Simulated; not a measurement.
A crystal relaxed with r2SCAN has space group P3m1 (No. 156) and a = 3.316 Å, c = 10.878 Å.

```tsv
atom	site	x	y	z
Xx	1b	0.3333	0.6667	0.0175
Xx	1b	0.3333	0.6667	0.4837
Xx	1c	0.6667	0.3333	0.2504
Y	1c	0.6667	0.3333	0.7479
N	1b	0.3333	0.6667	0.1974
N	1b	0.3333	0.6667	0.6611
N	1c	0.6667	0.3333	0.4306
N	1c	0.6667	0.3333	0.9614
```

r2SCAN gives an indirect gap of 1.97 eV, from A to Γ; the least direct gap is 1.99 eV at Γ. The HSE06 gap is indirect, 2.67 eV (A to Γ), below the direct gap of 2.69 eV at Γ. Meshes: r2SCAN 12×12×2, HSE06 6×6×2. r2SCAN's ε∞ is 6.3 along x and y, 5.8 along z.

Question: Which element is Xx?
A. Tl
B. Al
C. Ga
D. B

Answer: C. Xx is Ga: an ordered 8-atom cell of YGa3N4 on the wurtzite lattice (P3m1). Around Ga lie 4 N at 1.96–2.01 Å; around Ga lie 4 N at 1.93–2.00 Å; around Ga lie 4 N at 1.96–2.00 Å; around Y lie 4 N at 2.13–2.32 Å; around N lie 4 Ga at 1.96–2.00 Å; around N lie 1 Ga at 1.93 Å and 3 Y at 2.13 Å; around N lie 3 Ga at 2.01 Å and 1 Y at 2.32 Å.

The calculation is spin-unpolarised, and the structure need not be a phase that has been made.

The meshes of the hybrids are coarse, so their gaps aren't converged to the digits shown.

Timing: 7 timed runs behind this (inputs of 8 atoms) took 8.4 s to 3.5 min of wall time each (median 48 s), on 4 threads of Arm Neoverse V2. Of these: r2SCAN single point, 10 s; r2SCAN relaxation, 48 s; HSE06 single point, 83 s. Each time covers all that its run computed. The hosts were shared with other jobs. The program was a development build.
